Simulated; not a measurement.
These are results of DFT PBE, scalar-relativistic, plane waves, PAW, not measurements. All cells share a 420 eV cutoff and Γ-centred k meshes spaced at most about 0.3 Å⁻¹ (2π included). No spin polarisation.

Temperature and zero-point effects are left out.

**Question.** Order these relaxed structures of Mg₂Cd₃O₅ by energy, lowest first, with the energy over the lowest of them.
A.

```
Mg Cd O
1.0
     1.60699    0.92779   13.39387
    -1.60699    0.92779   13.39387
     0.00000   -1.85559   13.39387
Mg Cd O
2 3 5
Direct
  0.39875 0.39875 0.39875
  0.60125 0.60125 0.60125
  0.00000 0.00000 0.00000
  0.20251 0.20251 0.20251
  0.79749 0.79749 0.79749
  0.70349 0.70349 0.70349
  0.29651 0.29651 0.29651
  0.90605 0.90605 0.90605
  0.50000 0.50000 0.50000
  0.09395 0.09395 0.09395
```

B.

```
Mg Cd O
1.0
    -1.63013    1.63013   11.49366
     1.63013   -1.63013   11.49366
     1.63013    1.63013  -11.49366
Mg Cd O
2 3 5
Direct
  0.20443 0.20443 0.00000
  0.79557 0.79557 0.00000
  0.60647 0.60647 0.00000
  0.39353 0.39353 0.00000
  0.00000 0.00000 0.00000
  0.70682 0.70682 0.00000
  0.29318 0.29318 0.00000
  0.88958 0.88958 0.00000
  0.50000 0.50000 0.00000
  0.11042 0.11042 0.00000
```

**Answer.** A (0 meV/atom), B (25 meV/atom). Forms: A R-3m; B I4/mmm. Counting O atoms around Cd and Mg (those within 1.25 times the shortest such distance or 1.15 times the sum of covalent radii, 1.27 where that leaves under three; a plus sign parts nearer from farther groups; a slash parts the counts of unlike sites): A has Mg 6, Cd 6; B has Mg 6, Cd 4+2/6. Both come from invented guesses. Shaken at random and relaxed again, A came back.

Cells without such a test can be saddle points. Some structure types and database cells were kept out of the candidates from the start, so a known form may be missing.
